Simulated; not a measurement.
The calculation used an electronic-structure code, DFT PBE, scalar-relativistic, plane waves, PAW. All cells share a 420 eV cutoff and Γ-centred k meshes spaced at most about 0.3 Å⁻¹ (about 0.25 or finer for metals, 2π included). No spin polarisation.

Each guess is relaxed in cell and atoms at zero pressure, on a coarse mesh first where it starts far from rest and then on a converged one. The steps can't lower the symmetry of the start, but it can rise. Energies are static (0 K, no zero-point motion).

Two unrelaxed guesses for Sc2Si3Se:

A.

Space group P6/mmm (No. 191). a = 4.140 Å, b = 4.140 Å, c = 8.411 Å, α = 90.00°, β = 90.00°, γ = 120.00°
```
atom  site  symmetry       x       y       z
  Sc    2e       6mm  0.0000  0.0000  0.3365
  Si    3g       mmm  0.5000  0.0000  0.5000
  Se    1a     6/mmm  0.0000  0.0000  0.0000
```

B.

Space group P6/mmm (No. 191). a = 5.678 Å, b = 5.678 Å, c = 4.014 Å, α = 90.00°, β = 90.00°, γ = 120.00°
```json
{"atom": "Sc", "site": "2c", "symmetry": "-6m2", "x": "0.3333", "y": "0.6667", "z": "0.0000"}
{"atom": "Si", "site": "3g", "symmetry": "mmm", "x": "0.5000", "y": "0.0000", "z": "0.5000"}
{"atom": "Se", "site": "1a", "symmetry": "6/mmm", "x": "0.0000", "y": "0.0000", "z": "0.0000"}
```

Question: Which guess leads to the lower structure, and by how much?

Answer: B ends lower, by 88 meV/atom. A: P6/mmm at 20.8 Å³/atom → P6/mmm at 27.5 Å³/atom; B: P6/mmm at 18.7 Å³/atom → P6/mmm at 18.9 Å³/atom. Counting Se or Si atoms around Sc (for each partner element, those within 1.25 times its shortest distance or 1.15 times the sum of covalent radii, where it is the nearest in units of that sum or under 1.3; a plus sign parts groups by distance over the sum of covalent radii), the end of A has Sc 1+6 and the end of B has Sc 9. The end of A holds Si–Si nets (shortest 2.43 Å); in the end of B the shortest Si–Si distance is 2.60 Å, near bonding range too. End of A. Conventional cell: a = 4.865 Å, c = 8.054 Å. Around Sc lie 1 Se at 2.47 Å, 6 Si at 2.89 Å and 1 Sc at 3.12 Å; around Si lie 4 Si at 2.43 Å and 4 Sc at 2.89 Å; around Se lie 2 Sc at 2.47 Å. End of B. Conventional cell: a = 5.201 Å, c = 4.833 Å. Sc is surrounded by 6 Si at 2.84 Å, 3 Sc at 3.00 Å and 3 Se at 3.00 Å; Si has 4 Si at 2.60 Å and 4 Sc at 2.84 Å; around Se lie 6 Sc at 3.00 Å.

Ends held by symmetry can be saddle points. Neither end is the lowest form computed: that has space group P-3m1 (No. 164) and lies 248 meV/atom below the better end. Some structure types and database cells were kept out of the candidates from the start, so a known form may be missing.
